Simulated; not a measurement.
Theory: DFT PBE, scalar-relativistic, plane waves, PAW. All cells share a 420 eV cutoff and Γ-centred k meshes spaced at most about 0.3 Å⁻¹ (about 0.25 or finer for metals, 2π included). No spin polarisation.

Each guess is relaxed in cell and atoms at zero pressure, on a coarse mesh first where it starts far from rest and then on a converged one. The steps can't lower the symmetry of the start, but it can rise. Energies are static (0 K, no zero-point motion).

Two unrelaxed guesses for IrAu:

A.

```
CELL_PARAMETERS angstrom
1.44348 0.83340 4.49741
-1.44348 0.83340 4.49741
0.00000 -1.66679 4.49741
ATOMIC_POSITIONS crystal
Ir 0.00000 0.00000 0.00000
Au 0.50000 0.50000 0.50000
```

B.

```
CELL_PARAMETERS angstrom
3.24679 0.00000 0.00000
0.00000 3.24679 0.00000
0.00000 0.00000 3.35875
ATOMIC_POSITIONS crystal
Ir 0.00000 0.00000 0.00000
Au 0.50000 0.50000 0.50000
```

**Question.** Do they relax into the same structure? If not, which is lower?

**Answer.** No. A ends lower, by 139 meV/atom. A: R-3m at 16.2 Å³/atom → R-3m (CuPt (L1_1) type) at 16.0 Å³/atom; B: P4/mmm at 17.7 Å³/atom → P4/mmm (CuAu (L1_0) type) at 16.1 Å³/atom. Counting all near atoms (those within 1.25 times the shortest distance at each site), the end of A and the end of B both have Ir 12, Au 12. End of A. Conventional cell: a = 2.829 Å, c = 13.869 Å. Around Ir lie 6 Ir at 2.83 Å and 6 Au at 2.83 Å; Au is surrounded by 6 Au at 2.83 Å and 6 Ir at 2.83 Å. End of B. Conventional cell: a = 2.849 Å, c = 3.958 Å. Around Ir lie 8 Au at 2.82 Å and 4 Ir at 2.85 Å; around Au lie 8 Ir at 2.82 Å and 4 Au at 2.85 Å.

Ends held by symmetry can be saddle points. Even the lowest of the cells shown lies +0.38 eV/atom against the elements. These runs have no spin–orbit coupling, which can matter for Au and Ir. Some structure types and database cells were kept out of the candidates from the start, so a known form may be missing.
